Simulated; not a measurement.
# What DFT gives for Sc3RhC4

```
Rh Sc C
1.0
     0.00000    4.36290    0.00000
     3.35437    0.00000    0.00000
     1.67718    2.18145   -6.02187
Rh Sc C
1 3 4
Direct
  0.00000 0.50000 0.00000
  0.50000 0.00000 0.00000
  0.81111 0.81111 0.37778
  0.18889 0.18889 0.62222
  0.45980 0.62520 0.74960
  0.79060 0.62520 0.74960
  0.54020 0.37480 0.25040
  0.20940 0.37480 0.25040
```

Single point with PBEsol, no spin polarisation. Cutoff 420 eV, PAW datasets, 7×7×7 Γ-centred k mesh, fermi-dirac filling (width 0.1 eV).

Question: Is it stable against the elements?

Answer: -0.56 eV an atom against the elements' usual phases (free molecules for gases, crystals otherwise, with no correction for O₂ or N₂), so it is bound against them; other compounds may still compete. Relaxing would lower it.

Question: Which atom feels the largest force, and which way?

Answer: The largest is on C5 (and as large on other atoms): 0.65 eV/Å, components (0.00, 0.42, 0.50). It makes 50° with the line to a nearest neighbour, C6 at 1.44 Å.

Question: What happens at the Fermi level?

Answer: It is a metal, with about 3.1 states/eV a cell as the mean within 0.25 eV of the Fermi level, mostly Sc d (43 %), C p (33 %) and Rh d (18 %).

Question: What do density and ELF say about some of the short contacts?

Answer: C–C at 1.44 Å: least valence density 1.80 e/Å³ and ELF 0.88 there. Rh–C at 2.10 Å: least valence density 0.74 e/Å³ and ELF 0.32 there. Sc–C at 2.35 Å: least valence density 0.34 e/Å³ and ELF 0.20 there. Both are smooth PAW fields, read partly inside the augmentation spheres.

Question: What does the stress say?

Answer: The pressure is 6.6 GPa (compression positive), so with the atoms held at these fractions the cell would first expand. The principal stresses 5.4, 6.2, 8.3 GPa differ, so its shape would change too.

Origin: a known structure type with other elements, at an estimated volume, so it need not be a known compound.

Timing: the run behind this (8 atoms in its input) took 94 s of wall time on one thread (processor not recorded). The program was a development build.
